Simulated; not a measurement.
**Settings compared: LaB6**

Input:

```yaml
crystal:
  lattice:
    - [4.113189, 0.0, 0.0]
    - [0.0, 4.113189, 0.0]
    - [0.0, 0.0, 4.113189]
  atoms:
    - { symbol: La, position: [0.0, 0.0, 0.0] }
    - { symbol: B, position: [0.207, 0.5, 0.5] }
    - { symbol: B, position: [0.5, 0.207, 0.5] }
    - { symbol: B, position: [0.793, 0.5, 0.5] }
    - { symbol: B, position: [0.5, 0.793, 0.5] }
    - { symbol: B, position: [0.5, 0.5, 0.207] }
    - { symbol: B, position: [0.5, 0.5, 0.793] }
  symmetry: { tolerance: 0.0003 }
kpoints:
  mp_grid: { grid: [5, 5, 5], shift: [0, 0, 0] }
magnetization:
  spin_polarized: false
scf:
  occupations: { method: fermi_dirac, width: 0.0491 }
hamiltonian:
  pseudopotentials: { kind: paw }
  xc: r2scan
basis:
  ecutwfc: 500
output:
  forces: true
  stress: true
  eigenvalues: true
```

Run with:

```bash
dft run input.yaml --threads 1 --pin off --max-ram 2560MiB --backend cpu --events-out ev --progress --plain --runs-dir out
```

Origin of the cell: a known structure type with other elements, at an estimated volume, so it need not be a known compound.

Output of this run (shortened):

```
SCF iter   1: F=—  HF=-7208.058809 eV  Δρ=1.05e-2  dr2=8.53e-2  dr2_τ=1.02e0  defer=1
SCF iter   2: F=—  HF=-7208.164756 eV  Δρ=4.99e-3  dr2=1.35e-2  dr2_τ=1.10e-3  defer=12
SCF iter   3: F=—  HF=-7208.162991 eV  Δρ=1.05e-3  dr2=3.83e-4  dr2_τ=3.58e-5  defer=2
SCF iter   4: F=—  HF=-7208.163168 eV  Δρ=3.38e-4  dr2=4.93e-5  dr2_τ=9.32e-7  defer=2
SCF iter   5: F=—  HF=-7208.163182 eV  Δρ=8.97e-5  dr2=3.92e-6  dr2_τ=6.62e-8  defer=2
SCF iter   6: F=-7208.163184 eV  HF=-7208.163184 eV  Δρ=8.13e-6  dr2=4.90e-8  dr2_τ=1.38e-9
SCF 1 converged in 6 iterations: F = -7208.163184 eV  dr2 = 4.90e-8
SCF converged after 6 iterations
Free energy (F): -7208.163184 eV
Harris-Foulkes:  -7208.163184 eV  (|F-HF|=4.05e-9)
Internal energy: -7208.147674 eV  (E = F + TS)
E sigma→0 (E₀):  -7208.155429 eV
Entropy (-TS):   -0.015510 eV (-2.216 meV/atom)
Fermi energy:    12.705144 eV
--- Per-component energies (eV) ---
  E_band       = 43.509045
  E_kinetic    = 499.890536
  E_local      = -386.635412  (includes V_loc(G=0)·N_el)
  E_nonlocal   = 163.317461
  E_hartree    = 121.801931
  E_xc         = -325.853861
  E_vxc        = -415.026707  (∫ρ·V_xc dr)
  E_paw        = -5919.836529  (= ΣΔE_a)
  E_vpaw       = -81.591051  (= ΣTr[D̂ρ^β])
  E_aug_tail   = -0.000009  (compensation charges beyond the density's cutoff)
  E_vtau       = 19.947957  (kinetic-family band-sum trace: ∫τ·v_τ [+ j·A + Jᵃ·Aᵃ] dr)
  E_ewald      = -1360.789651
  E_core_change = -0.042140  (= ΣΔE_core)
  E_smearing   = -0.015510  (= −TS)
  Σ components = -7208.163184   (vs F -7208.163184, Δ=0.00e0)
--- Forces (eV/Å), atoms counted from 1 ---
  atom   1  La    -0.000000    -0.000000     0.000000
  atom   2  B     -2.007185     0.000000     0.000000
  atom   3  B     -0.000000    -2.007185     0.000000
  atom   4  B      2.007185    -0.000000     0.000000
  atom   5  B      0.000000     2.007185     0.000000
  atom   6  B     -0.000000     0.000000    -2.007185
  atom   7  B     -0.000000     0.000000     2.007185
  max |Σ_I F_I| component: 6.94e-18 eV/Å
--- Stress (GPa, compression-positive) ---
        7.785778       0.000000       0.000000
       -0.000000       7.785778      -0.000000
        0.000000      -0.000000       7.785778
  P = ⅓ Tr σ = 7.7858 GPa (77.858 kbar)
```

The same input was run again with these changes:

1. `scf.mixing.preconditioner` default → kerker_dos; `basis.ecutrho_ratio` default → 4; `scf.occupations.method` fermi_dirac → methfessel_paxton; `scf.occupations.width` 0.0491 → 0.025
2. `hamiltonian.hubbard` default → { sites: [{ species: La, l: f, u_eff: 5.0 }], double_counting: amf }; `scf.n_extra_bands` default → 8
3. `scf.lower_state_search` default → standard; `basis.ecutwfc` 500 → "51.4 Ry"; `scf.occupations.width` 0.0491 → default; `scf.occupations.method` fermi_dirac → tetrahedron_uncorrected
4. `basis.ecutwfc` 500 → 30; `scf.max_iter` default → 50

```json
{"run": "base", "end": "converged", "SCF iterations": "6", "P (GPa)": "7.79", "max force component (eV/Å)": "2.007", "gap on mesh (eV)": "–", "moment (μB)": "–", "ΔE(σ→0) (meV/atom)": "0"}
{"run": "1", "end": "converged", "SCF iterations": "8", "P (GPa)": "7.74", "max force component (eV/Å)": "2.012", "gap on mesh (eV)": "–", "moment (μB)": "–", "ΔE(σ→0) (meV/atom)": "0.05"}
{"run": "2", "end": "converged", "SCF iterations": "8", "P (GPa)": "7.78", "max force component (eV/Å)": "2.009", "gap on mesh (eV)": "–", "moment (μB)": "–", "ΔE(σ→0) (meV/atom)": "–"}
{"run": "3", "end": "converged", "SCF iterations": "6", "P (GPa)": "8.32", "max force component (eV/Å)": "1.993", "gap on mesh (eV)": "–", "moment (μB)": "–", "ΔE(σ→0) (meV/atom)": "24.10"}
{"run": "4", "end": "converged", "SCF iterations": "8", "P (GPa)": "-191.60", "max force component (eV/Å)": "28.394", "gap on mesh (eV)": "–", "moment (μB)": "–", "ΔE(σ→0) (meV/atom)": "22922.11"}
```

Energies are compared only where functional, datasets, charge and starting cell are the same.

Not properties of the system: run 4 (a cutoff far too low).

Caveats of the base run: no moments, though an odd count or open d shells may carry them; no spin-orbit coupling, though heavy elements are present; the k mesh is coarse if the cell is a metal.

Run 4: the cutoff lies below the datasets' advice.

The base run ran for 3.2 s on 1 thread of Arm Neoverse V1, with other jobs on the host, peak memory 0.43 GiB, from the program's own first density.
